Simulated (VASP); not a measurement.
Here is a VASP 6.6.1 calculation.

INCAR

```
SYSTEM = GeH4
PREC = Accurate
ENCUT = 400
EDIFF = 1E-6
ISMEAR = 0
SIGMA = 0.01
LREAL = .FALSE.
LASPH = .TRUE.
NELM = 100
ALGO = Normal
ISIF = 2
LWAVE = .FALSE.
LCHARG = .FALSE.
GGA = RP
IVDW = 12
ISYM = 0
```

File KPOINTS:

```
Automatic mesh
0
G
  1 1 1
  0 0 0
```

Contents of POSCAR:

```
GeH4                                    
1.0
   12.8008860920      0.0000000000      0.0000000000
    0.0000000000     13.3008860920      0.0000000000
    0.0000000000      0.0000000000     13.8008860920
  Ge              H             
     1     4
Selective dynamics
Direct
     0.4999998767999969    0.5037592014000012    0.4999998775999970   F   F   F
     0.4008613225107127    0.4665038006668069    0.4490196781054359   T   T   T
     0.4770747596644963    0.5202247082167010    0.6078869314809274   T   T   T
     0.5867890547983864    0.4251503065069521    0.4888724658132680   T   T   T
     0.5352745043855119    0.6031604252847809    0.4542203304839784   T   T   T
```

Potentials or basis: VASP PAW PBE potentials, release 64 (Ge_d, H).

Command:

```bash
$ cat potpaw_PBE.64/Ge_d/POTCAR potpaw_PBE.64/H/POTCAR > POTCAR
$ mpirun -np 4 vasp_gam > vasp.out
```

**Question.** Estimate the largest force.

**Answer.** 0.042 eV/Å.

**Question.** What does it give for the dispersion energy per atom?

**Answer.** -0.069 eV.

**Question.** Estimate the gap between the frontier levels.

**Answer.** 7.44 eV.

Forces on the atoms (eV/Å):
```
Ge   0.000 -0.001  0.000
H   -0.035 -0.013 -0.019
H   -0.008  0.006  0.041
H    0.030 -0.028 -0.004
H    0.012  0.036 -0.017
```

Caveat: the PAW data sets were made with another functional, which shifts forces and pressure a little.

Time and hardware: the RPBE+D3(BJ) single point behind this (5 atoms in its input) needed 43 s of wall time on 4 MPI ranks of Intel Xeon Platinum 8488C (Sapphire Rapids). The host was shared with other jobs.
